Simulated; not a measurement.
Theory: DFT PBE, scalar-relativistic, plane waves, PAW. Cutoff 420 eV, Γ-centred meshes of about 0.25 Å⁻¹ or finer for metals and 0.3 Å⁻¹ for insulators (2π included), Gaussian smearing. No spin polarisation.

Temperature and zero-point effects are left out.

Two forms of Nb₂B₄Pt were relaxed alike.

1.

Space group P-3m1 (No. 164). a = 3.123 Å, b = 3.123 Å, c = 9.063 Å, α = 90.00°, β = 90.00°, γ = 120.00°
| atom | site | symmetry | x | y | z |
| --- | --- | --- | --- | --- | --- |
| Nb | 2c | 3m. | 0.0000 | 0.0000 | 0.1798 |
| B | 2d | 3m. | 0.3333 | 0.6667 | 0.3559 |
| B | 2d | 3m. | 0.6667 | 0.3333 | 0.0032 |
| Pt | 1b | -3m. | 0.0000 | 0.0000 | 0.5000 |

2.

Space group R-3m:H (No. 166). a = 3.015 Å, b = 3.015 Å, c = 29.901 Å, α = 90.00°, β = 90.00°, γ = 120.00°
```tsv
atom	site	symmetry	x	y	z
Nb	6c	3m	0.3333	0.6667	0.9233
B	6c	3m	0.3333	0.6667	0.7925
B	6c	3m	0.6667	0.3333	0.8021
Pt	3a	-3m	0.0000	0.0000	0.0000
```

**Question.** Which is lower in energy, and by how much?

**Answer.** Cell 1 is lower, by 170 meV/atom. Cell 1 has space group P-3m1 (No. 164), 10.9 Å³/atom and no gap on its mesh; cell 2 has space group R-3m (No. 166), 11.2 Å³/atom and no gap. Counting B atoms around Nb and Pt (those within 1.25 times the shortest such distance or 1.15 times the sum of covalent radii; a plus sign parts nearer from farther groups; the shortest distance is added where it is long for a bond), cell 1 has Nb 9, Pt 6 and cell 2 has Nb 6, Pt 2+6 from 3.8 Å. Cell 1 and cell 2 both hold B–B nets. In cell 1, Nb is surrounded by 9 B at 2.41–2.45 Å and 1 Pt at 2.90 Å; B on its first site has 3 Pt at 2.23 Å and 3 Nb at 2.41 Å; Pt has 6 B at 2.23 Å and 2 Nb at 2.90 Å; 1 more site not described. In cell 2, Nb has 3 B at 2.28 Å, 3 B at 2.47 Å, 3 Pt at 2.88 Å and 6 Nb at 3.02 Å; B on its first site is surrounded by 3 B at 1.76 Å and 3 Nb at 2.28 Å; Pt is surrounded by 6 Nb at 2.88 Å and 6 Pt at 3.02 Å; 1 more site not described. Both come from trial cells of a structure search.

These runs have no spin–orbit coupling, which can matter for Pt. Trial moments fell under 0.15 μB along the way in P-3m1 and R-3m; another start might hold them. With atoms moved at random, cell 1 came back. Cell 2 had no clear such test and can be a saddle point.

Wall time of the runs, where recorded: PBE single point (2 runs, 7 atoms), 8.3 to 20 s each on one thread; PBE cell relaxation (2 runs, 7 atoms), 39 s to 3.2 min each on one thread; PBE phonon run, 11 min on 3 threads. They ran on Arm Neoverse V1. Launch command of the longest: `dft run input.yaml --threads 3 --pin off --max-ram 7680MiB --backend cpu --events-out ev --progress --plain --runs-dir out`. Each time covers all that its run computed. The hosts were shared, so the times are rough. The program was a development build.
